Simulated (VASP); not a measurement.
# ZnNH₃: constrained RPA: how the levels kept from screening move one pair's Coulomb integrals

ZnNH₃, molecule in box, 5 atoms in the cell. PBE, constrained RPA for the effective Coulomb interaction; PAW potentials N_GW, Zn_GW, H_GW (PBE set).

Room added around the molecule (Å): 8; Target states: HOMO and LUMO; Empty bands asked for: 320; Cutoff of the response function (eV): 80.

## Input

INCAR.step1:
```
SYSTEM = ZnH3N
ALGO = Normal ; EDIFF = 1E-7
ENCUT = 420 ; GGA = PE
ISMEAR = -1 ; LASPH = .True.
LCHARG = .False. ; LWAVE = .True.
NELM = 150 ; PREC = Accurate
SIGMA = 0.02
```

INCAR.step2, as INCAR.step1 but for:
```
- NELM = 150
+ LOPTICS = .True.
+ NBANDS = 330
+ NELM = 40
+ NELMIN = 12
```

INCAR.step3:
```
SYSTEM = ZnH3N
ALGO = CRPA ; ENCUT = 420
ENCUTGW = 80 ; GGA = PE
ISMEAR = -1 ; LASPH = .True.
LCHARG = .False. ; LOCALIZED_BASIS = BLOCH
LWAVE = .False. ; NBANDS = 332
NTARGET_STATES = 10 11 ; PREC = Accurate
PRECFOCK = Fast ; SIGMA = 0.02
```

INCAR.step4, as INCAR.step3 but for:
```
+ NCRPA_BANDS = 10 11
```

INCAR.step5 to INCAR.step6 change the same tag again: NCRPA_BANDS = 9 10 11 12, 8 9 10 11 12 13.

KPOINTS:
```
k-points
0
Gamma
  1 1 1
```

POSCAR:
```
ZnH3N
1.0
    9.8700000000      0.0000000000      0.0000000000
    0.0000000000     11.7600000000      0.0000000000
    0.0000000000      0.0000000000      9.1600000000
N Zn H
1 1 3
Direct
    0.4967629200      0.3884608800      0.4755676800
    0.5462968700      0.5372193900      0.4720960700
    0.4053647400      0.3648809600      0.4365938900
    0.5187690000      0.3400850400      0.5634061100
    0.5946352600      0.6599149600      0.4614519700
```

Commands (each step's output is kept before the next begins):
```
cat potpaw_PBE.64/N_GW/POTCAR potpaw_PBE.64/Zn_GW/POTCAR potpaw_PBE.64/H_GW/POTCAR > POTCAR
cp INCAR.step1 INCAR
mpirun -np 4 vasp_std > vasp.out
cp INCAR.step2 INCAR
mpirun -np 4 vasp_std > vasp.out
cp INCAR.step3 INCAR
mpirun -np 4 vasp_std > vasp.out
rm WFULL*.tmp
cp INCAR.step4 INCAR
mpirun -np 4 vasp_std > vasp.out
rm WFULL*.tmp
cp INCAR.step5 INCAR
mpirun -np 4 vasp_std > vasp.out
rm WFULL*.tmp
cp INCAR.step6 INCAR
mpirun -np 4 vasp_std > vasp.out
```

## Result

- Smallest screened Coulomb mean in the table (eV): 6.19
- Largest (eV): 6.48

The same integrals with different levels kept from screening:

| Transitions left out of the screening | Number of target states | Screened Coulomb mean (eV) | Screened exchange between states (eV) | Bare exchange between states (eV) |
|---|---|---|---|---|
| nothing | 2 | 6.19 | 0.17 | 0.29 |
| HOMO and LUMO (bands 10 to 11) | 2 | 6.21 | 0.19 | 0.29 |
| HOMO-1 to LUMO+1 (bands 9 to 12) | 2 | 6.24 | 0.19 | 0.29 |
| HOMO-2 to LUMO+2 (bands 8 to 13) | 2 | 6.48 | 0.20 | 0.29 |

Target levels:

| Band | Energy (eV) | Occupation |
|---|---|---|
| 10 | -5.28 | 1.00 |
| 11 | -0.83 | 0.00 |

Limits: another level lies only 0.06 eV from the targets, so small changes of the settings can swap it in.

VASP 6.6.1 took 335 s on 4 cores (AMD EPYC 7571), a shared host.
